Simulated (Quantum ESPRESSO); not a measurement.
Here is a Quantum ESPRESSO 7.5 calculation.

pw.in

```
&CONTROL
  calculation = 'scf'
  prefix = 'pwscf'
  outdir = './tmp'
  pseudo_dir = './pseudo'
  tprnfor = .true.
  disk_io = 'low'
/
&SYSTEM
  ibrav = 0
  nat = 6
  ntyp = 4
  ecutwfc = 45
  ecutrho = 360
  nbnd = 39
  occupations = 'smearing'
  smearing = 'gaussian'
  degauss = 0.00367493
  nspin = 2
  starting_magnetization(1) = 0.1429
  starting_magnetization(2) = 0
  starting_magnetization(3) = -0.1429
  starting_magnetization(4) = -0
  nosym = .true.
/
&ELECTRONS
  conv_thr = 2.4d-07
  electron_maxstep = 120
  mixing_beta = 0.3
  mixing_ndim = 12
  startingpot = 'file'
  mixing_fixed_ns = 5
/
ATOMIC_SPECIES
Cr1   51.9961 cr_lda_v1.5.uspp.F.UPF
Te1  127.6000 te_lda_v1.uspp.F.UPF
Cr2   51.9961 cr_lda_v1.5.uspp.F.UPF
Te2  127.6000 te_lda_v1.uspp.F.UPF
CELL_PARAMETERS angstrom
   0.0000000000    3.2595951400    3.2595951400
   6.5191902800    0.0000000000    6.5191902800
   3.2595951400    3.2595951400    0.0000000000
ATOMIC_POSITIONS crystal
Cr1    0.0000000000    0.0000000000    0.0000000000
Te1    0.2500000000    0.1250000000    0.2500000000
Te1    0.7500000000    0.3750000000    0.7500000000
Cr2    0.0000000000    0.5000000000    0.0000000000
Te2    0.2500000000    0.6250000000    0.2500000000
Te2    0.7500000000    0.8750000000    0.7500000000
K_POINTS automatic
2 2 2 0 0 0
HUBBARD {ortho-atomic}
U Cr1-3d 8.0
U Cr2-3d 8.0
```

pp_density.in

```
&INPUTPP
  prefix = 'pwscf'
  outdir = './tmp'
  filplot = 'density.dat'
  plot_num = 0
/
&PLOT
  nfile = 1
  filepp(1) = 'density.dat'
  iflag = 3
  output_format = 6
  fileout = 'density.cube'
/
```

Contents of pp_potential.in:

```
&INPUTPP
  prefix = 'pwscf'
  outdir = './tmp'
  filplot = 'potential.dat'
  plot_num = 11
/
&PLOT
  nfile = 1
  filepp(1) = 'potential.dat'
  iflag = 3
  output_format = 6
  fileout = 'potential.cube'
/
```

The input pp_spin.in:

```
&INPUTPP
  prefix = 'pwscf'
  outdir = './tmp'
  filplot = 'spin.dat'
  plot_num = 6
/
&PLOT
  nfile = 1
  filepp(1) = 'spin.dat'
  iflag = 3
  output_format = 6
  fileout = 'spin.cube'
/
```

Contents of start.in:

```
&CONTROL
  calculation = 'scf'
  prefix = 'pwscf'
  outdir = './tmp'
  pseudo_dir = './pseudo'
  disk_io = 'nowf'
/
&SYSTEM
  ibrav = 0
  nat = 6
  ntyp = 4
  ecutwfc = 45
  ecutrho = 360
  nbnd = 39
  occupations = 'smearing'
  smearing = 'gaussian'
  degauss = 0.00367493
  nspin = 2
  starting_magnetization(1) = 0.1429
  starting_magnetization(2) = 0
  starting_magnetization(3) = -0.1429
  starting_magnetization(4) = -0
  nosym = .true.
/
&ELECTRONS
  conv_thr = 2.4d-07
  electron_maxstep = 1
  mixing_beta = 0.3
  mixing_ndim = 12
  scf_must_converge = .false.
/
ATOMIC_SPECIES
Cr1   51.9961 cr_lda_v1.5.uspp.F.UPF
Te1  127.6000 te_lda_v1.uspp.F.UPF
Cr2   51.9961 cr_lda_v1.5.uspp.F.UPF
Te2  127.6000 te_lda_v1.uspp.F.UPF
CELL_PARAMETERS angstrom
   0.0000000000    3.2595951400    3.2595951400
   6.5191902800    0.0000000000    6.5191902800
   3.2595951400    3.2595951400    0.0000000000
ATOMIC_POSITIONS crystal
Cr1    0.0000000000    0.0000000000    0.0000000000
Te1    0.2500000000    0.1250000000    0.2500000000
Te1    0.7500000000    0.3750000000    0.7500000000
Cr2    0.0000000000    0.5000000000    0.0000000000
Te2    0.2500000000    0.6250000000    0.2500000000
Te2    0.7500000000    0.8750000000    0.7500000000
K_POINTS automatic
2 2 2 0 0 0
HUBBARD {ortho-atomic}
U Cr1-3d 8.0
U Cr2-3d 8.0
```

Contents of occup.txt:

```
 0.2803 -0.0473 -0.2043 -0.2919 -0.2694
-0.0473  0.0147  0.0509 -0.0115  0.0976
-0.2043  0.0509  0.1890  0.0642  0.3238
-0.2919 -0.0115  0.0642  0.8525 -0.1905
-0.2694  0.0976  0.3238 -0.1905  0.6634
 0.0000  0.0000  0.0000  0.0000  0.0000
 0.0000  0.0000  0.0000  0.0000  0.0000
 0.0000  0.0000  0.0000  0.0000  0.0000
 0.0000  0.0000  0.0000  0.0000  0.0000
 0.0000  0.0000  0.0000  0.0000  0.0000
 0.0000  0.0000  0.0000  0.0000  0.0000
 0.0000  0.0000  0.0000  0.0000  0.0000
 0.0000  0.0000  0.0000  0.0000  0.0000
 0.0000  0.0000  0.0000  0.0000  0.0000
 0.0000  0.0000  0.0000  0.0000  0.0000
 0.0000  0.0000  0.0000  0.0000  0.0000
 0.0000  0.0000  0.0000  0.0000  0.0000
 0.0000  0.0000  0.0000  0.0000  0.0000
 0.0000  0.0000  0.0000  0.0000  0.0000
 0.0000  0.0000  0.0000  0.0000  0.0000
 0.0000  0.0000  0.0000  0.0000  0.0000
 0.0000  0.0000  0.0000  0.0000  0.0000
 0.0000  0.0000  0.0000  0.0000  0.0000
 0.0000  0.0000  0.0000  0.0000  0.0000
 0.0000  0.0000  0.0000  0.0000  0.0000
 0.0000  0.0000  0.0000  0.0000  0.0000
 0.0000  0.0000  0.0000  0.0000  0.0000
 0.0000  0.0000  0.0000  0.0000  0.0000
 0.0000  0.0000  0.0000  0.0000  0.0000
 0.0000  0.0000  0.0000  0.0000  0.0000
 0.0000  0.0000  0.0000  0.0000  0.0000
 0.0000  0.0000  0.0000  0.0000  0.0000
 0.0000  0.0000  0.0000  0.0000  0.0000
 0.0000  0.0000  0.0000  0.0000  0.0000
 0.0000  0.0000  0.0000  0.0000  0.0000
 0.6704 -0.4433 -0.0858  0.0685  0.1114
-0.4433  0.3000  0.1042 -0.0508 -0.0062
-0.0858  0.1042  0.3390 -0.0473  0.4512
 0.0685 -0.0508 -0.0473  0.0115 -0.0433
 0.1114 -0.0062  0.4512 -0.0433  0.6791
 0.0000  0.0000  0.0000  0.0000  0.0000
 0.0000  0.0000  0.0000  0.0000  0.0000
 0.0000  0.0000  0.0000  0.0000  0.0000
 0.0000  0.0000  0.0000  0.0000  0.0000
 0.0000  0.0000  0.0000  0.0000  0.0000
 0.0000  0.0000  0.0000  0.0000  0.0000
 0.0000  0.0000  0.0000  0.0000  0.0000
 0.0000  0.0000  0.0000  0.0000  0.0000
 0.0000  0.0000  0.0000  0.0000  0.0000
 0.0000  0.0000  0.0000  0.0000  0.0000
 0.0000  0.0000  0.0000  0.0000  0.0000
 0.0000  0.0000  0.0000  0.0000  0.0000
 0.0000  0.0000  0.0000  0.0000  0.0000
 0.0000  0.0000  0.0000  0.0000  0.0000
 0.0000  0.0000  0.0000  0.0000  0.0000
 0.0000  0.0000  0.0000  0.0000  0.0000
 0.0000  0.0000  0.0000  0.0000  0.0000
 0.0000  0.0000  0.0000  0.0000  0.0000
 0.0000  0.0000  0.0000  0.0000  0.0000
 0.0000  0.0000  0.0000  0.0000  0.0000
```

Potentials or basis: GBRV 1.5 LDA.

Launch:

```console
$ OMP_NUM_THREADS=1 pw.x -in start.in > start.out
$ cp occup.txt tmp/pwscf.save/occup.txt
$ OMP_NUM_THREADS=1 pw.x -in pw.in > pw.out
$ OMP_NUM_THREADS=1 pp.x -in pp_density.in > pp_density.out
$ OMP_NUM_THREADS=1 pp.x -in pp_potential.in > pp_potential.out
$ OMP_NUM_THREADS=1 pp.x -in pp_spin.in > pp_spin.out
```

What does it give for the absolute moment?

9.85 μB per cell.

Estimate the site moments.

Cr +4.14, -4.14; Te -0.15, +0.15 μB.

What does it give for the net moment?

0.00 μB per cell.

Eigenvalues of the final occupation matrices:
```
    site  spin  trace               eigenvalues
Cr1 1 3d     1   4.62  0.90 0.91 0.91 0.95 0.95
Cr1 1 3d     2   0.17  0.01 0.01 0.04 0.05 0.05
Cr2 4 3d     1   0.17  0.01 0.01 0.04 0.05 0.05
Cr2 4 3d     2   4.62  0.90 0.91 0.91 0.95 0.95
```

Caveat: the k mesh is coarse (spacing up to 0.83 Å⁻¹), so the values aren't converged; the U is typed as a test and isn't derived for this compound. The state reached can hang on the start; a lower one may exist.

The LDA+U single point behind this (6 atoms in its input) took 6.3 min of wall time on one thread of Arm Neoverse V2. The host was shared, so the time is rough.
